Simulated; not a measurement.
**Two states of MnSnPd2**

```
CELL_PARAMETERS angstrom
4.58609 0.00000 0.00000
0.13398 6.42526 0.00000
0.00000 0.00000 11.00539
ATOMIC_POSITIONS crystal
Sn 0.73223 0.73464 0.11449
Mn 0.70080 0.24190 0.09472
Pd 0.28359 0.51863 0.11761
Pd 0.23322 0.02274 0.10804
```

Method: r2SCAN; PAW, plane waves to 500 eV, 4×3×1 Γ-centred mesh, gaussian occupations (width 0.0107 eV), atoms fixed.

State A: Mn2 up (collinear spin). State B: no moments (no spin polarisation).

Compare the two self-consistent states.

State A is lower by 1046.2 meV an atom at zero smearing.

| state | free energy (meV/atom) | largest moment in a small sphere (μB) | net moment (μB/cell) | gap on mesh (eV) | pressure (GPa) | largest force (eV/Å) |
| --- | --- | --- | --- | --- | --- | --- |
| A | 0.0 | 4.42 | 5.00 | metal | -2.7 | 1.11 |
| B | 1046.2 | 0.00 | 0.00 | metal | -3.8 | 1.18 |

Origin: a slab in vacuum, so it need not be a known compound. Caveats: the exchange-correlation potential is rough where the density is thin; the k mesh is coarse if the cell is a metal; stress is the mean over slab and vacuum.

Run times: of two timed runs behind this (inputs of 4 atoms), the shorter took 2.7 min of wall time and the longer 3.2 min, on one thread (processor not recorded). The program was a development build.
